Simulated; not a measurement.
## Calculated core-level photoemission for MgH8C2S2N2O4

Cell: a COD entry whose atoms were relaxed with PBE, the cell held; a hole's nearest image is 7.5 Å away.

Space group P2_1/c (No. 14); a = 7.8690, b = 9.0300, c = 7.4880 Å, β = 113.63°.

| site | Wyckoff | site symmetry | x | y | z |
| --- | --- | --- | --- | --- | --- |
| Mg1 | 2a | -1 | 0.0000 | 0.0000 | 0.0000 |
| H3 | 4e | 1 | 0.2509 | 0.9428 | 0.8409 |
| H7 | 4e | 1 | 0.8699 | 0.1959 | 0.6803 |
| H11 | 4e | 1 | 0.7886 | 0.0381 | 0.6113 |
| H15 | 4e | 1 | 0.3241 | 0.8792 | 0.0503 |
| C19 | 4e | 1 | 0.7283 | 0.7102 | 0.8600 |
| S23 | 4e | 1 | 0.5975 | 0.5614 | 0.8122 |
| N27 | 4e | 1 | 0.8225 | 0.8165 | 0.8982 |
| O31 | 4e | 1 | 0.2094 | 0.8858 | 0.9299 |
| O35 | 4e | 1 | 0.8832 | 0.0913 | 0.7208 |

One atom of each set is listed.

All values are calculated (DFT, PBE, plane waves and PAW, scalar-relativistic, 420 eV cutoff, Γ-centred 3×2×3 k-points, fixed occupations), not measured.

Each value is a total-energy difference between the cell with one core hole and the ground state (ΔSCF), counted from the top of the valence band. The cell with the hole is spin-polarised, as the shell with the hole is left with one unpaired spin. The periodic images are corrected with the calculated ε∞ = 2.40, 2.77, 2.36.

(1) What binding energies does the calculation give for Mg 1s, C 1s, S 2p, N 1s, O 1s?

The program doubts some values: the hole's higher moments are large; the potential far from the hole hasn't levelled off; the cell is too small to check the potential alignment. Shifts between sites are good to a few tenths of an eV; absolute PBE values can be off by an eV or more. Multiplets, satellites and widths aren't calculated.

Hardware: 1 thread of Intel Xeon Platinum 8488C (Sapphire Rapids) (x86_64; 44 cores open to the job, memory cap 3.0 GiB, no GPU), a shared host with a load of 0.4 a core. Wall time 16 min, CPU time 16 min, peak memory 1.5 GiB.

Results:

(1) 

| line | atom | first shell | E_B (eV) | shift from the lowest of its kind (eV) | j = l + ½ / j = l − ½ (eV) |
| --- | --- | --- | --- | --- | --- |
| Mg 1s | 1 | 4 O at 2.09–2.18 Å, 2 N at 2.10 Å | 1300.9 | – | – |
| C 1s | 19 | 1 N at 1.18 Å, 1 S at 1.64 Å, angle 179°; also 1 Mg at 3.27 Å | 284.3 | – | – |
| S 2p | 23 | 1 C at 1.64 Å | 162.0 | – | 161.6 / 162.8 |
| N 1s | 27 | 1 C at 1.18 Å, 1 Mg at 2.10 Å, angle 174° | 396.2 | – | – |
| O 1s | 31 | 2 H at 0.99 Å, 1 Mg at 2.18 Å; also 1 H at 1.90 Å | 531.1 | 0.07 | – |
| O 1s | 35 | 2 H at 0.98 Å, 1 Mg at 2.09 Å | 531.0 | 0.00 | – |

For p, d and f shells E_B is the weighted mean of the two lines, whose splitting comes from the free atom's Dirac orbitals.
